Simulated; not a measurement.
# CuSe: one crystal by all-electron and frozen-core methods, part 3 of 3

The same cell of CuSe is computed with LAPW, all electrons, PAW on the default files and datasets made for this crystal, to set the results side by side. The cell is first relaxed from a guess with PAW; it needn't be the stable phase of this composition.

DFT PBE; a cell built from a prototype (wurtzite type), not taken from measurement. «Crystal datasets» are all-electron PAW datasets made for this crystal. Earlier steps stand in the parts before.

**5. Datasets made for this crystal**

input.yaml

```yaml
crystal:
  lattice:
    - [3.8127338858, 0.0, 0.0]
    - [-1.9063669429, 3.301924403, 0.0]
    - [0.0, 0.0, 6.6027996148]
  atoms:
    - { symbol: Cu, position: [0.3333333333, 0.6666666667, 0.0080084877] }
    - { symbol: Cu, position: [0.6666666667, 0.3333333333, 0.5080084877] }
    - { symbol: Se, position: [0.3333333333, 0.6666666667, 0.3679915123] }
    - { symbol: Se, position: [0.6666666667, 0.3333333333, 0.8679915123] }
kpoints:
  mp_grid: { grid: [10, 10, 5] }
  band_path:
    path:
      - [0.0, 0.0, 0.0]
      - [0.5, 0.0, 0.0]
      - [0.3333333333, 0.3333333333, 0.0]
      - [0.0, 0.0, 0.0]
      - [0.0, 0.0, 0.5]
      - [0.5, 0.0, 0.5]
      - [0.3333333333, 0.3333333333, 0.5]
      - [0.0, 0.0, 0.5]
      - [0.5, 0.0, 0.5]
    npoints: 8
scf:
  occupations: { method: fermi_dirac, width: 0.08 }
hamiltonian:
  xc: pbe
  pseudopotentials: { kind: all_electron, datasets: crystal }
output:
  forces: true
  stress: true
  eigenvalues: true
  efg: { contact_densities: true }
```

On the command line:

```bash
dft run input.yaml --threads 1 --pin off --max-ram 3072MiB --backend cpu --events-out ev --progress --plain --runs-dir out
```

The log of the run:

```text
hamiltonian.pseudopotentials.datasets: crystal makes datasets for this crystal and solves the spheres of its atoms anew in each pass: cutoff 240.0 eV, the density's 1680.0 eV; for an error of 0.50 meV an atom under PBE, 2.0 meV for the cell; an energy difference from a run of another recipe may be off by several times the error for the cell, under r2SCAN by more, where some 0.1 meV an atom stays at smaller errors; Cu in spheres of 1.376 Å, 11 of its electrons in bands, 8 on its site; Se in spheres of 1.000 Å, 6 of its electrons in bands, 10 on its site; only band paths and densities of states list, in semicore columns, the levels of the semicore shells that are solved separately: 3s of Cu, 3p of Cu, 3d of Se
Engine: dft
Pseudopotentials: kind: all_electron
Pseudopotential: Cu, paw, valence charge 19, recommended cutoff 240 eV (normal), Koelling and Harmon's equation, gaussian nucleus
Pseudopotential: Se, paw, valence charge 16, recommended cutoff 240 eV (normal), Koelling and Harmon's equation, gaussian nucleus
Functional definition: PBE
  parameter kappa = 0.804
  parameter beta = 0.06672455060314922
  exchange = pbe_x(kappa = kappa, mu = beta*pi^2/3)
  correlation = pbe_c(beta = beta)
Crystal: 4 atoms, lattice volume = 83.125 Å³
Basis set: ecut = 240 eV, 713 PW (Γ), exchange–correlation on 54×54×90 points (8 copies of the dense FFT grid, shifted against one another)
Bands: 21, of which v1, the nominal top of the filled ones, is band 17 counted from 1 (16 counted from 0)
Symmetry: 12 space group operations
Space group: P63mc (ITA 186), of the structure as read, at distance tolerance 4.4e-5 Å
k-points: 42 of 500 (time reversal used)
Non-local potential: Cu, projectors of the file, l = 0: 1, l = 1: 1, l = 2: 2
Non-local potential: Se, projectors of the file, l = 0: 1, l = 1: 1
PAW form: soft (Blöchl's): semilocal exchange-correlation on the pseudo side does not see the compensation charge
PAW one-centre angular grid: Cu, 590 points (default); XC on its mesh's 1925 points in the sphere
PAW one-centre angular grid: Se, 110 points (default); XC on its mesh's 1797 points in the sphere
Initial density: superposition of atomic densities (neutral atoms: chi_scale 0, normalization atom)
Initial wavefunctions: pseudopotential atomic-orbital guess
Functional: x = pbe(κ = 0.804, μ = 0.2195149727645171), c = pbe(β = 0.06672455060314922)
iter 1 solved again at ethr=3.93e-2 eV; its pass at ethr=1.00e-1 eV (dr2=1.34e1 eV) is discarded
SCF iter   1: F=—  HF=-222322.797132 eV  |F-HF|=—  |Δ(HF+E_count)|=         —  Δρ=1.13e-1  dr2=1.21e1  ethr=3.93e-2  ⟨swp⟩=3.0  Hψ=4765  notcnv=0
preconditioner: auto → Kerker (q_TF=auto, 2.351 Å⁻¹)  [metal: Δε(μ)=0.014 eV  Ē_g=7.141 eV  σ=0.080 eV  W_gap=0.04  n_scr=22 (ndim 8)  ℏωp=23.7 eV  f_vac=0.000  D(μ)=4.55/eV (n_scr^D=36)]
SCF iter   2: F=—  HF=-222324.024671 eV  |F-HF|=—  |Δ(HF+E_count)|=    1.23e0  Δρ=5.74e-2  dr2=3.14e0  ethr=3.57e-2  ⟨swp⟩=3.0  Hψ=2556  notcnv=0
SCF iter   3: F=—  HF=-222320.634704 eV  |F-HF|=—  |Δ(HF+E_count)|=    3.39e0  Δρ=3.05e-2  dr2=8.00e-1  ethr=9.23e-3  ⟨swp⟩=3.2  Hψ=2537  notcnv=0
iter 4 solved again at ethr=1.07e-4 eV; its pass at ethr=2.35e-3 eV (dr2=3.62e-2 eV) is discarded
SCF iter   4: F=—  HF=-222320.389864 eV  |F-HF|=—  |Δ(HF+E_count)|=   2.45e-1  Δρ=6.65e-3  dr2=3.70e-2  ethr=1.07e-4  ⟨swp⟩=2.7  Hψ=3756  notcnv=0  defer=1
SCF iter   5: F=—  HF=-222320.399852 eV  |F-HF|=—  |Δ(HF+E_count)|=   9.99e-3  Δρ=4.89e-3  dr2=1.93e-2  ethr=1.07e-4  ⟨swp⟩=3.3  Hψ=2290  notcnv=0  defer=3
SCF iter   6: F=—  HF=-222320.406142 eV  |F-HF|=—  |Δ(HF+E_count)|=   6.29e-3  Δρ=3.28e-3  dr2=9.79e-3  ethr=5.67e-5  ⟨swp⟩=2.9  Hψ=1755  notcnv=0
SCF iter   7: F=—  HF=-222320.408568 eV  |F-HF|=—  |Δ(HF+E_count)|=   2.43e-3  Δρ=8.82e-4  dr2=7.43e-4  ethr=2.88e-5  ⟨swp⟩=3.0  Hψ=1724  notcnv=0
SCF iter   8: F=—  HF=-222320.408565 eV  |F-HF|=—  |Δ(HF+E_count)|=   3.23e-6  Δρ=1.99e-4  dr2=5.31e-5  ethr=2.18e-6  ⟨swp⟩=3.0  Hψ=2516  notcnv=0
SCF iter   9: F=—  HF=-222320.408559 eV  |F-HF|=—  |Δ(HF+E_count)|=   6.16e-6  Δρ=8.39e-5  dr2=1.07e-5  ethr=1.56e-7  ⟨swp⟩=3.0  Hψ=2241  notcnv=0
SCF iter  10: F=—  HF=-222320.408565 eV  |F-HF|=—  |Δ(HF+E_count)|=   6.44e-6  Δρ=4.55e-5  dr2=2.85e-6  ethr=3.14e-8  ⟨swp⟩=3.0  Hψ=1725  notcnv=0
SCF iter  11: F=—  HF=-222320.408566 eV  |F-HF|=—  |Δ(HF+E_count)|=   1.04e-6  Δρ=1.36e-5  dr2=2.42e-7  ethr=8.39e-9  ⟨swp⟩=3.0  Hψ=1829  notcnv=0
iter 12 closing phase opened: the close's accurate solve read onsite_residual=8.46e-7 eV against 1.00e-7 eV; the close is withheld, and while its budget lasts the loop goes on, solving accurately
SCF iter  12: F=-222320.408566 eV  HF=-222320.408566 eV  |F-HF|=4.74e-9  |Δ(HF+E_count)|=   1.14e-8  Δρ=2.26e-6  dr2=6.73e-9  ethr=7.12e-10  ⟨swp⟩=3.0  Hψ=5126  notcnv=0
SCF iter  13: F=—  HF=-222320.408571 eV  |F-HF|=—  |Δ(HF+E_count)|=   5.05e-6  Δρ=6.10e-6  dr2=1.28e-8  ethr=1.00e-12  ⟨swp⟩=1.3  Hψ=898  notcnv=0
SCF iter  14: F=-222320.408571 eV  HF=-222320.408572 eV  |F-HF|=2.91e-8  |Δ(HF+E_count)|=   3.75e-8  Δρ=6.73e-6  dr2=5.88e-8  ethr=1.00e-12  ⟨swp⟩=4.1  Hψ=2958  notcnv=0
SCF 1 converged in 14 iterations: F = -222320.408556 eV  dr2 = 5.88e-8
  Residual-converged pass: the last iteration was solved by the pass's rule, and is the pass (adopted: true)  max |occ|·‖R‖ = 6.6e-6 eV (tolerance 6.7e-6 eV)  dr2=5.88e-8  dr2_onsite=2.48e-8
NSCF: frozen V_eff on 65 k-points
SCF converged after 14 iterations
Free energy (F): -222320.408556 eV
Harris-Foulkes:  -222320.408556 eV  (|F-HF|=2.91e-8)
Internal energy: -222320.342726 eV  (E = F + TS)
E sigma→0 (E₀):  -222320.375641 eV
Entropy (-TS):   -0.065830 eV (-16.458 meV/atom)
Past the cutoff: the bands carry plane waves up to 1.75 times it, of which those up to 1.5 times it add -0.000595 eV an atom, each by itself; the spheres take 0.000319 eV an atom off the energy for waves past 1.75 times it
By the cutoff:   a pressure is off by up to 0.007 GPa (1.2 times the spheres' own share and the shells' term, over an atom's volume, and 0.004 GPa: a bound that held against runs at twice the plane waves)
Past the cutoffs: a stress includes 0.0025 GPa for waves and charges beyond them, in addition to the slope of what the spheres take
In the spheres:  the bands' charges fall short by 2.0e-6 e at most (sound up to 1e-3), those of shells solved beside the bands by 1.3e-7 e (sound up to 5e-4)
Fermi energy:    8.896145 eV
--- Per-component energies (eV) ---
  The terms above E_closure are by the made datasets' own strengths, without shells solved beside the bands.
--- Forces (eV/Å), atoms counted from 1 ---
  atom   1  Cu     0.00000000     0.00000000    -0.00023687
  atom   2  Cu     0.00000000    -0.00000000    -0.00023687
  atom   3  Se    -0.00000000     0.00000000     0.00025435
  atom   4  Se     0.00000000    -0.00000000     0.00025435
  max |Σ_I F_I| component: 3.50e-5 eV/Å
--- Stress (GPa, compression-positive) ---
        0.024964      -0.000000       0.000000
       -0.000000       0.024964      -0.000000
        0.000000      -0.000000       0.030148
  P = ⅓ Tr σ = 0.0267 GPa (0.267 kbar)
  It holds what live shells' own plane waves past their cutoff add
--- PAW observables at the nuclei: V_zz in 10²¹ V/m², potentials from the cell's mean, atoms counted from 1 ---
  atom   1  Cu V_zz =    -1.718585   η = 0.0000   by run symmetry: allowed
            electrostatic potential = -3754.275995 V   contact ρ = 147630.236672 e/Å³
  atom   2  Cu V_zz =    -1.718585   η = 0.0000   by run symmetry: allowed
            electrostatic potential = -3754.275995 V   contact ρ = 147630.236672 e/Å³
  atom   3  Se V_zz =    -6.463968   η = 0.0000   by run symmetry: allowed
            electrostatic potential = -4709.758001 V   contact ρ = 262951.000328 e/Å³
  atom   4  Se V_zz =    -6.463968   η = 0.0000   by run symmetry: allowed
            electrostatic potential = -4709.758001 V   contact ρ = 262951.000328 e/Å³
--- Band table (eV; the first three rows and the last of 42) ---
  k-point 0: bands = ["-4.7082", "-3.9321", "3.6714", "5.1178", "5.3251", "5.3251", "5.4932", "5.4932", "6.4533", "6.4533", "6.5650", "6.5650", "6.5944", "9.1644", "9.1644", "9.9160", "10.1862", "10.1862", "11.5184"]
  k-point 1: bands = ["-4.6440", "-4.0186", "3.8392", "5.0074", "5.3367", "5.3367", "5.4719", "5.4719", "6.4673", "6.4673", "6.5585", "6.5585", "6.7483", "9.1255", "9.2536", "9.2536", "10.0782", "10.0782", "12.3132"]
  k-point 2: bands = ["-4.4677", "-4.2303", "4.2482", "4.6932", "5.3710", "5.3710", "5.4221", "5.4221", "6.5010", "6.5010", "6.5364", "6.5364", "7.2267", "8.0464", "9.4940", "9.4940", "9.8077", "9.8077", "13.1397"]
  k-point 41: bands = ["-3.6027", "-3.5679", "4.1812", "4.1953", "4.9032", "4.9237", "5.6238", "5.6250", "6.4120", "6.4498", "6.6076", "6.6114", "6.8194", "6.8731", "7.2148", "7.5910", "8.1767", "8.3661", "13.8332"]
```

Wall time 83 s (1 thread of Arm Neoverse V2, shared host); peak memory 0.89 GiB.

Read from it: pressure 0.03 GPa; no gap; Vzz Cu1 -1.72 (η = 0.00), Se3 -6.46 (η = 0.00) (10²¹ V/m²).

```
atom  contact density (e/Å³)
 Cu1                147630.2
 Se3                  262951
```

**6. Side by side**

| method | pressure (GPa) | Vzz Cu1 (10²¹ V/m²) | Vzz Se3 (10²¹ V/m²) | SCF cycles, all passes |
| --- | --- | --- | --- | --- |
| LAPW | 0.03 | – | – | 8 |
| PAW | 0.01 | -1.70 | -6.42 | 7 |
| crystal datasets | 0.03 | -1.72 | -6.46 | 14 |

**7. What came out**

The summary covers parts 1 to 3.

| quantity | value |
| --- | --- |
| pressure | LAPW 0.03, PAW 0.01, crystal datasets 0.03 GPa |
| gap (LAPW) | none |
| Bader charges (PAW) | Cu1 +0.43, Se3 -0.43 e |
| highest ELF (PAW) | 0.82, 0.88 Å from Se |

The pressure is within half a GPa of zero, so the volume is close to equilibrium at this level. There is no gap at this level; the crystal is a metal here. Within 0.3 eV of the Fermi level the largest projected share is Se 4p (63 %). The projection holds only the free atom's occupied shells (Cu 4s, Cu 3d, Se 4s, Se 4p in this range). The field gradient at Se3, the largest by crystal datasets, is -6.42 by PAW and -6.46 by crystal datasets (10²¹ V/m²), within 5 %. In pressure, PAW differs from LAPW by -0.02 GPa. LAPW took about 2.7 times as long as PAW (3.1 min against 69 s, on a shared host and with the outputs that each input asks for).
